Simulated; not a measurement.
The calculation used DFT PBE, scalar-relativistic, plane waves, PAW. All cells share a 420 eV cutoff and Γ-centred k meshes spaced at most about 0.3 Å⁻¹ (about 0.25 or finer for metals, 2π included). No spin polarisation.

These are static total energies at zero pressure.

Question: Order these relaxed structures of Sn2SeS3 by energy, lowest first, with the energy over the lowest of them.
A.

```
CELL_PARAMETERS angstrom
7.00352 0.00000 0.00000
-3.50176 6.06523 0.00000
0.00000 0.00000 3.50804
ATOMIC_POSITIONS crystal
Sn 0.33333 0.66667 0.50000
Sn 0.66667 0.33333 0.50000
Se 0.00000 0.00000 0.50000
S 0.50000 0.50000 0.00000
S 0.50000 0.00000 0.00000
S 0.00000 0.50000 0.00000
```

B.

```
CELL_PARAMETERS angstrom
3.84543 0.00000 0.00000
0.00000 3.84543 0.00000
0.00000 0.00000 9.02703
ATOMIC_POSITIONS crystal
Sn 0.50000 0.00000 0.69068
Sn 0.00000 0.50000 0.30932
Se 0.50000 0.50000 0.00000
S 0.50000 0.00000 0.38381
S 0.00000 0.50000 0.61620
S 0.00000 0.00000 0.00000
```

Answer: B (0 meV/atom), A (313 meV/atom). Forms: B P-4m2; A P6/mmm. Counting S or Se atoms around Sn (for each partner element, those within 1.25 times its shortest distance or 1.15 times the sum of covalent radii, where it is the nearest in units of that sum or under 1.3; a plus sign parts groups by distance over the sum of covalent radii): B has Sn 5+2; A has Sn 6. Both come from invented guesses.

No dispersion correction is applied, so the spacing and binding between layers, chains or molecules are poorly described (P-4m2), and this can change margins and order among such cells. Cells relaxed within their symmetry can be saddle points. Some types were kept out of the candidates beforehand, so the set may lack a known form.
